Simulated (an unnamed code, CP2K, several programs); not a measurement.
Energy against volume for Cu₂Se in the antifluorite structure, at fixed shape and fractional coordinates, computed by several methods (PBE and r2SCAN, where shown, with plane waves in the unnamed code); the cell shown is that of r2SCAN. Space group Fm-3m (No. 225), cubic; a = 5.775 Å in the conventional setting, 16.05 Å³ an atom. Se has 8 Cu at 2.50 Å; Cu has 4 Se at 2.50 Å. Simulation only: spin-unpolarised, and no claim that this is the phase found in nature. Energies count from each curve's lowest point; fits are third-order Birch-Murnaghan.

```
Se Cu
1.0
     0.00000    2.88748    2.88748
     2.88748    0.00000    2.88748
     2.88748    2.88748    0.00000
Se Cu
1 2
Direct
  0.00000 0.00000 0.00000
  0.25000 0.25000 0.25000
  0.75000 0.75000 0.75000
```

PBE/DZVP (CP2K), on the shape of the cell shown:
```
V (Å³/atom)  E (meV/atom)
     14.124        157.70
     15.087         58.93
     16.050         10.59
     17.013          0.00
     17.976         15.22
```
V₀ = 16.88 Å³ an atom and B₀ = 80 GPa.

r2SCAN, on the shape of its own relaxed cell:

| V (Å³/atom) | E (meV/atom) |
| --- | --- |
| 15.087 | 19.32 |
| 15.568 | 4.69 |
| 16.050 | 0.00 |
| 16.531 | 3.64 |
| 17.013 | 14.25 |

V₀ = 16.07 Å³ an atom and B₀ = 92 GPa.

light PBE (260 eV, its own mesh), on the shape of the cell shown:

| V (Å³/atom) | E (meV/atom) |
| --- | --- |
| 14.766 | 89.43 |
| 15.408 | 81.00 |
| 16.050 | 0.00 |
| 16.692 | 8.86 |
| 17.334 | 83.91 |
| 17.976 | 53.18 |

The points scatter about a smooth fit, as a low cutoff and a light mesh can make them, so no fit is quoted.

PBE/SZV (CP2K), on the shape of the cell shown:
```
V (Å³/atom)  E (meV/atom)
     14.124        355.78
     15.087        190.46
     16.050         85.34
     17.013         26.29
     17.976          0.00
```
The lowest point is an end point, so the minimum isn't bracketed.

Problem. PBE, on the shape of its own relaxed cell, gives
```csv
V (Å³/atom),E (meV/atom)
15.561,17.26
16.058,4.09
16.555,0.00
17.051,3.57
17.548,13.46
```
What equilibrium volume and bulk modulus follow?

Solution. V₀ = 16.56 Å³ an atom and B₀ = 82 GPa.

Wall-clock times with 3 atoms in the input, where recorded: PBE single point in the unnamed code (11 runs), 0.57 to 0.87 s each; r2SCAN single point in the unnamed code (5 runs), 1.9 to 2.5 s each. They ran on 2 threads of Arm Neoverse V1. Each time covers all that its run computed. The hosts were shared, so the times are rough. The unnamed code was a development build.
